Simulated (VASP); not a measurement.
A run of VASP 6.6.1 is set up as follows.

File INCAR:

```
  PREC = Accurate
  ENCUT = 520
  EDIFF = 1E-7
  ISMEAR = 0
  SIGMA = 0.03
  LREAL = F
  LASPH = T
  NELM = 80
  ALGO = Normal
  ISIF = 2
  LWAVE = F
  LCHARG = T
  LDIPOL = T
  IDIPOL = 3
  DIPOL = 0.5 0.5 0.500
  GGA = PE
  LVHAR = T
  LVACPOTAV = T
  KPAR = 2
```

Contents of KPOINTS:

```
Automatic mesh
0
Gamma
  8 8 1
```

Contents of POSCAR:

```
NaF                                     
1.0
    3.3190602400      0.0000000000      0.0000000000
    0.0000000000      3.3190602400      0.0000000000
    0.0000000000      0.0000000000     29.0407900000
  Na              F             
     4     4
Direct
     0.0000000000000000    0.0000000000000000    0.3791550762099645
     0.5000000000000000    0.5000000000000000    0.4594242179133958
     0.0000000000000000    0.0000000000000000    0.5405757820866041
     0.5000000000000000    0.5000000000000000    0.6208449237900355
     0.5000000000000000    0.5000000000000000    0.3782917218538888
     0.0000000000000000    0.0000000000000000    0.4596088838749843
     0.5000000000000000    0.5000000000000000    0.5403911161250158
     0.0000000000000000    0.0000000000000000    0.6217082781461111
```

Potentials or basis: VASP PAW PBE potentials, release 64 (Na_pv, F).

Command:

```bash
$ cat potpaw_PBE.64/Na_pv/POTCAR potpaw_PBE.64/F/POTCAR > POTCAR
$ mpirun -np 2 vasp_std > vasp.out
```

Q: Estimate the ionisation potential of the upper face.

A: 6.79 eV.

Q: Predict the largest force.

A: 0.005 eV/Å.

Forces on the atoms (eV/Å):
```
Na   0.000  0.000 -0.005
Na   0.000  0.000  0.000
Na   0.000  0.000  0.000
Na   0.000  0.000  0.005
F    0.000  0.000 -0.004
F    0.000  0.000 -0.005
F    0.000  0.000  0.005
F    0.000  0.000  0.004
```

Timing: the VASP run behind this needed 2 min of wall time on 2 MPI ranks of AMD EPYC 9R45 (Zen 5). The host was shared with other jobs, which can slow a run.
